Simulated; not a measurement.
input.yaml

```yaml
crystal:
  lattice:
    - [14.0, 0.0, 0.0]
    - [0.0, 14.4, 0.0]
    - [0.0, 0.0, 14.8]
  atoms:
    - { symbol: Re, position: [0.5, 0.5, 0.5], spin: 3.0 }
  symmetry: { detect: false, time_reversal: true }
hamiltonian:
  xc: pbe
  pseudopotentials:
    kind: paw
    paw:
      Re: "pseudopotentials/Re.paw"
basis:
  ecutwfc: 420
  fft_grid_basis: typed
kpoints:
  mp_grid: { grid: [1, 1, 1], shift: [0, 0, 0] }
magnetization:
  spin_polarized: true
scf:
  occupations: { method: fermi_dirac, width: 0.01 }
```

Terminal output

```
Engine: dft, aarch64-unknown-linux-gnu
Pseudopotentials: kind: paw
Pseudopotential: Re, paw, valence charge 15, recommended cutoff 420 eV (normal) 
Functional definition: PBE
  parameter kappa = 0.804
  parameter beta = 0.06672455060314922
  exchange = pbe_x(kappa = kappa, mu = beta*pi^2/3)
  correlation = pbe_c(beta = beta)
Crystal: 1 atoms, lattice volume = 2983.680 Å³
Basis set: ecut = 420 eV, 58327 PW (Γ)
Bands: 13, of which v1, the nominal top of the filled ones, is band 8 counted from 1 (7 counted from 0)
Symmetry: 1 space group operations
k-points: 1
Non-local potential: Re, projectors of the file, l = 0: 3, l = 1: 2, l = 2: 2, l = 3: 1
PAW form: soft (Blöchl's): semilocal exchange-correlation on the pseudo side does not see the compensation charge
PAW one-centre angular grid: Re, 590 points (default); XC on 64 Gauss nodes
Initial density: superposition of atomic densities (neutral atoms: chi_scale 0, normalization atom)
Starting moments: Σ|m| = 3 μB on 1 of 1 site
Initial wavefunctions: pseudopotential atomic-orbital guess
Functional: x = pbe(κ = 0.804, μ = 0.2195149727645171), c = pbe(β = 0.06672455060314922)
iter 1 solved again at ethr=7.75e-5 eV; its pass at ethr=3.10e-3 eV (dr2=1.16e-2 eV) is discarded
SCF iter   1: F=—  HF=-10860.489632 eV  |F-HF|=—  |Δ(HF+E_count)|=         —  Δρ=6.10e-3 (↑6.10e-3 ↓5.69e-3)  dr2=1.27e-2  dr2_m=9.50e-1  M=5.000 μB ∫|m|=5.004 μB  β_m=0.30  ethr=7.75e-5  ⟨swp⟩=2.0  Hψ=208  notcnv=0
Mixer restart at iter 1: flushing history
spin=Collinear: Resta preconditioning applied to the charge; magnetization (m = ρ↑ − ρ↓) channel mixes plain (no charge-response kernel on spin).
SCF iter   2: F=—  HF=-10860.354721 eV  |F-HF|=—  |Δ(HF+E_count)|=   1.35e-1  Δρ=4.27e-3 (↑4.27e-3 ↓4.01e-3)  dr2=4.75e-3  dr2_m=4.69e-1  M=5.000 μB ∫|m|=5.007 μB  β_m=0.65  ethr=7.75e-5  ⟨swp⟩=3.5  Hψ=63  notcnv=0
SCF iter   3: F=—  HF=-10860.233957 eV  |F-HF|=—  |Δ(HF+E_count)|=   1.21e-1  Δρ=1.11e-4 (↑1.11e-4 ↓1.00e-4)  dr2=2.08e-4  dr2_m=2.67e-4  M=5.000 μB ∫|m|=5.025 μB  β_m=0.68  ethr=3.17e-5  ⟨swp⟩=4.0  Hψ=73  notcnv=0
SCF iter   4: F=—  HF=-10860.234714 eV  |F-HF|=—  |Δ(HF+E_count)|=   7.56e-4  Δρ=4.84e-5 (↑4.84e-5 ↓2.79e-5)  dr2=3.01e-5  dr2_m=3.74e-5  M=5.000 μB ∫|m|=5.025 μB  β_m=0.76  ethr=1.39e-6  ⟨swp⟩=2.5  Hψ=48  notcnv=0
SCF iter   5: F=—  HF=-10860.234757 eV  |F-HF|=—  |Δ(HF+E_count)|=   4.35e-5  Δρ=1.31e-5 (↑1.31e-5 ↓8.60e-6)  dr2=9.81e-6  dr2_m=1.92e-6  M=5.000 μB ∫|m|=5.026 μB  β_m=0.71  ethr=2.01e-7  ⟨swp⟩=2.0  Hψ=41  notcnv=0
SCF iter   6: F=—  HF=-10860.234764 eV  |F-HF|=—  |Δ(HF+E_count)|=   7.36e-6  Δρ=1.05e-6 (↑1.05e-6 ↓2.61e-7)  dr2=2.82e-8  dr2_m=8.98e-9  M=5.000 μB ∫|m|=5.026 μB  β_m=0.82  ethr=6.54e-8  ⟨swp⟩=2.0  Hψ=36  notcnv=0
SCF iter   7: F=-10860.234764 eV  HF=-10860.234764 eV  |F-HF|=6.37e-9  |Δ(HF+E_count)|=   3.99e-8  Δρ=2.56e-7 (↑2.56e-7 ↓1.26e-7)  dr2=8.79e-9  dr2_m=2.73e-10  M=5.000 μB ∫|m|=5.026 μB  ethr=1.88e-10  ⟨swp⟩=1.0  Hψ=74  notcnv=0
SCF 1 converged in 7 iterations: F = -10860.234764 eV  dr2 = 8.79e-9
iteration 7: the least curvature of the free energy that was read at this close is 0.490 (0.696 in the run's own bands): not negative
SCF converged after 7 iterations
Magnetization: 5.0000 μB (10.0000 up, 5.0000 down)
Absolute magnetization: 5.0258 μB (∫|ρ↑−ρ↓|, with the PAW one-centre terms)
Spin contamination: 0.0133 ħ² per cell (⟨S²⟩ above its minimum at these occupations)
Per-site moments (μB) at R_I (Å): [(5.000045050171354, 5.775)]
Free energy (F): -10860.234764 eV
Harris-Foulkes:  -10860.234764 eV  (|F-HF|=6.37e-9)
Internal energy: -10860.234764 eV  (E = F + TS)
E sigma→0 (E₀):  -10860.234764 eV
Fermi energy:    -3.975441 eV
--- Per-component energies (eV) ---
  E_band       = -488.709721
  E_kinetic    = 527.629579
  E_local      = -3506.270087  (includes V_loc(G=0)·N_el)
  E_nonlocal   = 59.612068
  E_hartree    = 1435.462379
  E_xc         = -395.402170
  E_vxc        = -292.798375  (∫ρ·V_xc dr)
  E_paw        = -8662.246652  (= ΣΔE_a)
  E_vpaw       = -147.806406  (= ΣTr[D̂ρ^β])
  E_aug_tail   = -0.000078  (compensation charges beyond the density's cutoff)
  E_ewald      = -319.019804
  E_smearing   = -0.000000  (= −TS)
  E_closure    = -0.000000  (closes the sum)
  Σ components = -10860.234764   (vs F -10860.234764, Δ=0.00e0)
--- Band table (eV) ---
  k-point 0 ↑: bands = ["-85.4429", "-47.5763", "-47.5763", "-47.5763", "-6.3983", "-6.2421", "-6.2421", "-6.2420", "-6.2420", "-6.2420", "-1.4131", "-1.4127", "-1.4120"]
  k-point 0 ↓: bands = ["-83.4424", "-44.9462", "-44.9462", "-44.9462", "-4.6485", "-3.2863", "-3.2863", "-3.2863", "-3.2863", "-3.2863", "-0.7390", "-0.7370", "-0.7344"]
```

Command:

```sh
dft run input.yaml --threads 4 --pin off --max-ram 8192MiB --backend cpu --events-out ev --progress --plain --runs-dir out
```

On 4 threads of Arm Neoverse V1 (shared host) this took about 9.2 s of wall time and 34 s of CPU time, with 1.5 GiB at the peak.
